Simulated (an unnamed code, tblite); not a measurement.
## A script for GeICl (GFN1-xTB)

These are simulated results from tblite 0.8.0, not measurements. The cell was built from a prototype and was relaxed with r2SCAN in plane waves (unnamed code). It may be hypothetical. It is a single sheet, repeated along a and b, with vacuum along c. All runs are without spin polarisation.

In-plane lattice: a = 3.972 Å, b = 3.972 Å, γ = 120.0°; thickness between the outer nuclei 3.53 Å. Ge has 3 Cl at 2.77 Å and 3 I at 3.02 Å; Cl has 3 Ge at 2.77 Å; I has 3 Ge at 3.02 Å.

tblite solves periodic systems at the zone centre alone, so the script builds a cluster of 3×3×1 conventional cells (27 atoms), which folds in a coarse mesh of k points.

The script, run.py:

```python
import json
from ase import Atoms
from ase.build import make_supercell
from ase.units import Bohr, GPa, Hartree
from tblite.interface import Calculator

atoms = Atoms(['Ge', 'Cl', 'I'],
              cell=[[3.971856, 0.0, 0.0], [-1.985928, 3.439728, 0.0], [0.0, 0.0, 29.966966]],
              scaled_positions=[[0.333333, 0.666667, 0.304853], [0.666667, 0.333333, 0.356918], [0.666667, 0.333333, 0.239221]],
              pbc=True)
cluster = make_supercell(atoms, [[3, 0, 0], [0, 3, 0], [0, 0, 1]])
calc = Calculator('GFN1-xTB', cluster.numbers, cluster.positions / Bohr, lattice=cluster.cell[:] / Bohr, periodic=cluster.pbc)
calc.set('temperature', 0.02 / Hartree)
calc.set('max-iter', 150)
res = calc.singlepoint()
levels = res.get('orbital-energies') * Hartree
nv = round(res.get('orbital-occupations').sum() / 2)
cells = len(cluster) // len(atoms)
out = {'energy_per_cell': res.get('energy') * Hartree / cells, 'homo': levels[nv - 1], 'lumo': levels[nv],
       'stress': (-res.get('virial') * Hartree / cluster.get_volume() / GPa).tolist(), 'charges': res.get('charges')[:len(atoms)].tolist(), 'electrons': 2 * nv / cells}
json.dump(out, open('results.json', 'w'))
for key, value in out.items():
    print(key, value)
```

Command: `python run.py`.

The log:

```
------------------------------------------------------------
  cycle        total energy    energy error   density error
------------------------------------------------------------
      1     -89.05779547280  -8.8959336E+01   4.3912190E-01
      2     -88.92381626324   1.3397921E-01   1.9606812E-01
      3     -87.37988762754   1.5439286E+00   2.8121695E-01
      4     -89.41064010706  -2.0307525E+00   6.6748335E-02
      5     -89.50573583065  -9.5095724E-02   1.2709293E-02
      6     -89.50856494986  -2.8291192E-03   3.9730558E-03
      7     -89.50865187394  -8.6924078E-05   2.4698393E-03
      8     -89.50873195196  -8.0078018E-05   1.3498730E-03
      9     -89.50874357798  -1.1626024E-05   9.4042077E-04
     10     -89.50875385532  -1.0277339E-05   1.1216698E-04
     11     -89.50875386904  -1.3715749E-08   9.7856159E-05
     12     -89.50875397431  -1.0526932E-07   4.6588850E-05
     13     -89.50875399691  -2.2600332E-08   1.8999818E-05
------------------------------------------------------------

energy_per_cell -270.62858417444556
homo -10.67177201058034
lumo -7.821182039909427
stress [[0.13514091539623463, -2.67500620356281e-05, -5.977057041735249e-09], [-2.675006203561019e-05, 0.13510997798241595, 7.402614779307305e-08], [-5.977057037851516e-09, 7.402614781066983e-08, -0.5136419063941253]]
charges [0.48879804939590954, -0.3465121533006216, -0.14228502085187344]
electrons 18.0
```

The cycle table is in hartree for the whole cluster, and the lines after it are in eV (the energy for one cell). The printed stress is in GPa and positive in compression, and the pressure is its mean diagonal, here averaged over the vacuum too.

GFN1-xTB gives a gap of 2.85 eV. On the same cell, plane-wave PBE (unnamed code, 12×12×1 k points and the special points) gives a gap of 2.45 eV and r2SCAN a gap of 2.72 eV; on shared hosts these took about 26 and 73 core-seconds on the 3-atom cell. Spin-orbit coupling, left out in all these runs, can cut or reorder the gap by tenths of an eV, up to about 1 eV with Pb or Bi. xTB was fitted to molecules, so gaps, charges and pressures of solids can be far off, and the gap also depends on the size of the cluster.

xTB was fitted mostly to molecules, and a small cluster samples few k points, so gaps, pressures and kinks along a curve can be far from a solid's.

No spin-orbit coupling is included; it can move band edges with weight on the heavy atoms by tenths of an eV.
